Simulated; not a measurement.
All numbers below come from DFT PBE, scalar-relativistic, plane waves, PAW, and for the lanthanide a 4f-in-core norm-conserving potential. Settings: cutoff 660 eV, Γ-centred meshes spaced at most about 0.3 Å⁻¹, and about 0.25 Å⁻¹ or finer for metals (2π included), Gaussian smearing. No spin polarisation in the final relaxations.

All energies are static (0 K, no zero-point motion).

Compare these two cells of PrSb, each relaxed at this level.

A. Space group Fm-3m (No. 225), cubic, a = 6.435 Å. Pr is surrounded by 6 Sb at 3.22 Å; around Sb lie 6 Pr at 3.22 Å.

B. Space group P4/mmm (No. 123), tetragonal, a = 4.151 Å, c = 3.436 Å. Pr has 8 Sb at 3.40 Å, 2 Pr at 3.44 Å and 4 Pr at 4.15 Å; Sb has 8 Pr at 3.40 Å, 2 Sb at 3.44 Å and 4 Sb at 4.15 Å.

**Question.** Which is lower in energy, and by how much?

**Answer.** A is lower, by 260 meV/atom. A has the rock salt type, space group Fm-3m (No. 225), 33.3 Å³/atom and no gap on its mesh; B has the tetragonally distorted caesium chloride type, space group P4/mmm (No. 123), 29.6 Å³/atom and no gap. Counting Sb atoms around Pr (those within 1.25 times the shortest such distance or 1.15 times the sum of covalent radii, 1.27 where that leaves under three), A has Pr 6 and B has Pr 8. The lower one is the more open, so pressure narrows the difference. Both come from invented guesses. The part of the Crystallography Open Database at hand lists PrSb in space groups No. 123, 225; sharing a group (Fm-3m and P4/mmm) doesn't make a cell the listed structure.

These runs have no spin–orbit coupling, which can matter for Sb. Cells relaxed within their symmetry can be saddle points.

The lanthanide is trivalent by construction, without f bands, f moments or other valences.

Cost: of two of the runs behind this (PBE cell relaxation; inputs of 2 atoms), the shorter took 2.8 min of wall time and the longer 6 min, on one thread of Intel Xeon at 2.5 GHz (Skylake/Cascade Lake). Launch command: `dft run input.yaml --threads 1 --pin off --max-ram 2560MiB --backend cpu --events-out ev --progress --plain --runs-dir out`. The hosts were shared with other jobs. The program was a development build.
